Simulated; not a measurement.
Theory: DFT PBE, scalar-relativistic, plane waves, PAW. Settings: cutoff 420 eV, Γ-centred meshes spaced at most about 0.3 Å⁻¹, and about 0.25 Å⁻¹ or finer for metals (2π included), Gaussian smearing. No spin polarisation.

Temperature and zero-point effects are left out.

Compare these two cells of Cr₃Si₈Mo, each relaxed at this level.

A.

```yaml
crystal:
  lattice:
    - [3.11656, -7.62634, 0.00000]
    - [3.11656, 7.62634, 0.00000]
    - [0.00000, 0.00000, 3.12297]
  atoms:
    - { symbol: Cr, position: [0.00000, 0.50000, 0.50000] }
    - { symbol: Cr, position: [0.50000, 0.00000, 0.50000] }
    - { symbol: Cr, position: [0.50000, 0.50000, 0.00000] }
    - { symbol: Si, position: [0.82991, 0.17009, 0.00000] }
    - { symbol: Si, position: [0.82557, 0.65829, 0.50000] }
    - { symbol: Si, position: [0.34171, 0.17443, 0.50000] }
    - { symbol: Si, position: [0.33010, 0.66990, 0.00000] }
    - { symbol: Si, position: [0.66990, 0.33010, 0.00000] }
    - { symbol: Si, position: [0.65829, 0.82557, 0.50000] }
    - { symbol: Si, position: [0.17443, 0.34171, 0.50000] }
    - { symbol: Si, position: [0.17009, 0.82991, 0.00000] }
    - { symbol: Mo, position: [0.00000, 0.00000, 0.00000] }
```

B.

```yaml
crystal:
  lattice:
    - [4.41537, 0.00000, 0.00000]
    - [0.00000, 4.41537, 0.00000]
    - [0.00000, 0.00000, 7.62552]
  atoms:
    - { symbol: Cr, position: [0.00000, 0.50000, 0.00000] }
    - { symbol: Cr, position: [0.50000, 0.50000, 0.50000] }
    - { symbol: Cr, position: [0.50000, 0.00000, 0.00000] }
    - { symbol: Si, position: [0.00000, 0.50000, 0.66792] }
    - { symbol: Si, position: [0.00000, 0.00000, 0.15843] }
    - { symbol: Si, position: [0.50000, 0.50000, 0.16196] }
    - { symbol: Si, position: [0.50000, 0.00000, 0.66792] }
    - { symbol: Si, position: [0.00000, 0.50000, 0.33208] }
    - { symbol: Si, position: [0.00000, 0.00000, 0.84157] }
    - { symbol: Si, position: [0.50000, 0.50000, 0.83804] }
    - { symbol: Si, position: [0.50000, 0.00000, 0.33208] }
    - { symbol: Mo, position: [0.00000, 0.00000, 0.50000] }
```

**Question.** Which arrangement of the elements on these sites is preferred, and by what margin?

**Answer.** They are level within the accuracy (5 meV/atom apart, with A the lower in these runs). The two share one framework of sites and differ in which element sits where. A has space group Cmmm (No. 65), 12.4 Å³/atom and no gap on its mesh; B has space group P4/mmm (No. 123), 12.4 Å³/atom and no gap. Counting Si atoms around Cr and Mo (those within 1.25 times the shortest such distance or 1.15 times the sum of covalent radii, 1.27 where that leaves under three), A and B both have Cr 10, Mo 10. A and B both hold Si–Si bonds in all directions. Both come from invented guesses. Checks on A: no imaginary mode on a 1×1×2 q mesh.

The k mesh leaves some 4 meV/atom of noise in the energy of each metallic cell. Cells relaxed within their symmetry can be saddle points.
